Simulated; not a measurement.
Level of theory: DFT PBE, scalar-relativistic, plane waves, PAW. Cutoff 420 eV, Γ-centred meshes of about 0.25 Å⁻¹ or finer for metals and 0.3 Å⁻¹ for insulators (2π included), Gaussian smearing. No spin polarisation.

Relaxed structures of Lu2NF3, with energies over the first row. Coordination counts F or N atoms around Lu (for each partner element, those within 1.25 times its shortest distance or 1.15 times the sum of covalent radii, where it is the nearest in units of that sum or under 1.3; a plus sign parts groups by distance over the sum of covalent radii; a slash parts the counts of unlike sites).

| # | form | sites | V (Å³/atom) | coordination | ΔE (meV/atom) |
| --- | --- | --- | --- | --- | --- |
| 1 | P4_2/mcm | Lu 4i; N 2b; F 4e, 2d | 13.7 | Lu 2+6 | 0 |
| 2 | P2_1/m | Lu 2e, 2e; N 2e; F 2e, 2e, 2e | 13.4 | Lu 5+2/7+2 | 25 |
| 3 | P-4m2 | Lu 2g; N 1a; F 1b, 1c, 1d | 13.4 | Lu 8 | 51 |

A further structure, relaxed alike:

```
CELL_PARAMETERS angstrom
5.61275 0.00000 0.00000
0.00000 5.50641 0.00000
-1.17804 0.00000 5.56674
ATOMIC_POSITIONS crystal
Lu 0.55103 0.01770 0.69231
Lu 0.44897 0.51770 0.30769
Lu 0.95681 0.96079 0.29915
Lu 0.04319 0.46079 0.70085
N 0.23891 0.23656 0.47072
N 0.76109 0.73656 0.52928
F 0.41287 0.34914 0.95715
F 0.58713 0.84914 0.04285
F 0.11400 0.69352 0.07440
F 0.88600 0.19352 0.92560
F 0.26415 0.74229 0.56068
F 0.73585 0.24229 0.43932
```

Task: Place it among the others.

Result: It is the lowest, 11 meV/atom below row 1, with space group P2_1 (No. 4) and 14.3 Å³/atom. Counting F or N atoms around Lu, this cell has Lu 7 and row 1 has Lu 2+6. Around Lu on its first site lie 4 F at 2.17–2.30 Å, 2 N at 2.26–2.28 Å and 1 F at 2.59 Å; around Lu on its second site lie 5 F at 2.23–2.44 Å and 2 N at 2.25–2.26 Å; around N lie 4 Lu at 2.25–2.28 Å; F on its first site is surrounded by 1 Lu at 2.17 Å, 1 Lu at 2.36 Å and 1 Lu at 2.59 Å; 2 more sites not described.

Cells relaxed within their symmetry can be saddle points. Some candidate types were left out of the draw beforehand, so a known form may be missing.

Timing: 4 of the runs behind this (PBE cell relaxation; inputs of 6 to 12 atoms) took 78 s to 4.6 min of wall time each, on 1 to 4 threads of Intel Xeon Platinum 8488C (Sapphire Rapids). Launch command of the longest: `dft run input.yaml --threads 1 --pin off --max-ram 2560MiB --backend cpu --events-out ev --progress --plain --runs-dir out`. The hosts were shared, and the program was a development build.
